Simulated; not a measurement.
# Pressure against volume in Si2Sn

It was reached by relaxing an invented guess, and it needn't be the stable form of this composition.

Theory: DFT PBE, scalar-relativistic, plane waves, PAW. The final run on the 6-atom cell used 420 eV, a Γ-centred 10×10×10 mesh, 0.10 eV smearing and no spin polarisation.

```xyz
6
Lattice="-2.0361 6.2251 2.9374 2.0361 -6.2251 2.9374 2.0361 6.2251 -2.9374" Properties=species:S:1:pos:R:3 pbc="T T T"
Si    0.0000    5.3679    2.1192
Si    2.0361    0.8573    0.8182
Si    0.0000    0.8573    2.1192
Si    2.0361    5.3679    0.8182
Sn    2.0361    3.1126   -0.5150
Sn    0.0000    3.1126    3.4524
```

The cell was set to several volumes, with shape and atoms relaxed at each where symmetry leaves them free. Pressure is positive in compression, and energies count from the lowest row. No row has a gap on its mesh.

| row | V (Å³/atom) | P (GPa) | ΔE (meV/atom) |
| --- | --- | --- | --- |
| 1 | 21.842 | 10.65 | 88.8 |
| 2 | 22.587 | ? | ? |
| 3 | 23.331 | 4.52 | 19.9 |
| 4 | 24.076 | 2.07 | 4.7 |
| 5 | 24.821 | -0.01 | 0.0 |
| 6 | 25.565 | -1.76 | 4.2 |
| 7 | 26.310 | -3.23 | 15.9 |
| 8 | 27.303 | -4.83 | 41.0 |

Task: Find B = −V·ΔP/ΔV from rows 4 and 6 and from rows 1 and 3, and from the two its slope B′ and its value B0 at zero pressure.

Result: Rows 4 and 6 give −(24.076 + 25.565)/2 × (-1.76 − (2.07))/(25.565 − 24.076) = 63.8 GPa at a mean pressure of 0.15 GPa. Rows 1 and 3 give −(21.842 + 23.331)/2 × (4.52 − (10.65))/(23.331 − 21.842) = 93.0 GPa at a mean pressure of 7.58 GPa. So B′ = (93.0 − 63.8)/(7.58 − (0.15)) = 3.93 and B0 = 63.8 − 3.93 × (0.15) = 63.2 GPa. A third-order Birch–Murnaghan fit to all the energies gives B0 = 63.1 GPa and B′ = 4.4.

Task: Estimate the pressure and energy of row 2.

Result: From row 5, V0 = 24.821 × (1 + (-0.01)/63.2) = 24.817 Å³/atom. Murnaghan's form P = (B0/B′)·[(V0/V)^B′ − 1] gives (63.2/3.93) × [(24.817/22.587)^3.93 − 1] = 7.20 GPa; the computed pressure is 7.36 GPa, so the estimate is off by -0.16 GPa. The work of compression from row 3, with the mean of the two pressures, gives ΔE = 19.9 + (7.20 + 4.52)/2 × (23.331 − 22.587)/160.2 × 1000 = 47.1 meV/atom (1 eV/Å³ = 160.2 GPa); the computed value is 47.4 meV/atom.

The zero gap may come from the functional, which often closes small gaps. All volumes keep the k mesh of the relaxed cell. A later test with randomly moved atoms came back to the same energy, though modes that don't fit the test's cell weren't probed.

The network softens steadily as it expands, and its stiffness near zero pressure, about 63.2 GPa, lies between those of diamond-type silicon and grey tin, as expected for a mixture of the two. In the listed geometry every atom has four near neighbours: silicon binds three Si and one Sn, tin two of each. Compression must therefore shorten directional covalent bonds or bend their angles, and the longer, weaker bonds to tin, with its more diffuse valence orbitals, probably make the network softer than silicon.

The two values of B′ needn't conflict. The finite difference, 3.93, averages over compression, while the fit's 4.4 applies at zero pressure, and B′ normally falls as a solid is squeezed. Holding the lower value constant makes the curve stiffen too slowly at first, which accounts for the underestimated pressure in row 2. The smooth curve gives no sign of a collapse, but it doesn't rule out a denser, more highly coordinated phase, such as the β-tin type both elements adopt under pressure, becoming favoured within this range.

Wall time of the runs with 6 atoms in the input, where recorded: PBE cell relaxation (2 runs), 27 s to 2.6 min each; PBE fixed-volume relaxation (7 runs), 1.9 to 2.9 min each. They ran on one thread of Intel Xeon Platinum 8488C (Sapphire Rapids). Launch command: `dft run input.yaml --threads 1 --pin off --max-ram 2560MiB --backend cpu --events-out ev --progress --plain --runs-dir out`. The times give a sense of scale, and aren't a controlled comparison. The hosts were shared, so the times are rough. The program was a development build.
